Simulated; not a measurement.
## Structure relaxation of Re2P

The calculation used DFT PBE, scalar-relativistic, plane waves, PAW. Cutoff 420 eV, Γ-centred k mesh, Gaussian smearing, no spin polarisation in the final step.

Re2P was placed on the ThSi2 structure type (I4_1/amd, No. 141), with P in place of Th, Re in place of Si, at a guessed volume.

```yaml
crystal:
  lattice:
    - [-1.80881, 1.80881, 6.28920]
    - [1.80881, -1.80881, 6.28920]
    - [1.80881, 1.80881, -6.28920]
  atoms:
    - { symbol: Re, position: [0.41650, 0.41650, 0.00000] }
    - { symbol: Re, position: [0.16650, 0.66650, 0.50000] }
    - { symbol: Re, position: [0.33350, 0.83350, 0.50000] }
    - { symbol: Re, position: [0.58350, 0.58350, 0.00000] }
    - { symbol: P, position: [0.00000, 0.00000, 0.00000] }
    - { symbol: P, position: [0.75000, 0.25000, 0.50000] }
```

Cell and atoms relax at zero pressure; the relaxation can't lower the symmetry of the start. After a coarse first stage the cell is made exact in the group found at 0.06 Å.

The zero of energy is the elements' standard structures at the same level; no fitted shifts are applied.

Which crystal results?

It keeps I4_1/amd (No. 141), but not the shape of the type it started on. Conventional cell: a = 2.915 Å, c = 20.268 Å. Re is coordinated by 4 P at 2.52 Å, 2 Re at 2.62 Å and 5 Re at 2.89–2.91 Å; P has 8 Re at 2.52 Å and 4 P at 2.91 Å.

```xyz
6
Lattice="-1.4574 1.4574 10.1338 1.4574 -1.4574 10.1338 1.4574 1.4574 -10.1338" Properties=species:S:1:pos:R:3 pbc="T T T"
Re    0.0000    0.0000    8.6886
Re    1.4574    0.0000    3.6216
Re    1.4574    0.0000    6.5122
Re    0.0000    0.0000   11.5791
P     0.0000    0.0000    0.0000
P     0.0000    1.4574    5.0669
```

What are its volume, energy, density and gap?

The volume per atom is 14.35 Å³, the density is 15.56 g/cm³ and the energy over the elements is 0.22 eV/atom. The gap on the 18×18×18 mesh is 0 eV (a metal).

The final run used a 18×18×18 mesh on its 6-atom cell and 0.10 eV smearing. The k mesh leaves about 4 meV/atom of noise in metals. Spin–orbit coupling is left out. Symmetry constrained the relaxation, so the result can be a saddle point.

Cost: 3 runs of about 17 core-minutes in all, on Arm Neoverse N1 (shared hosts).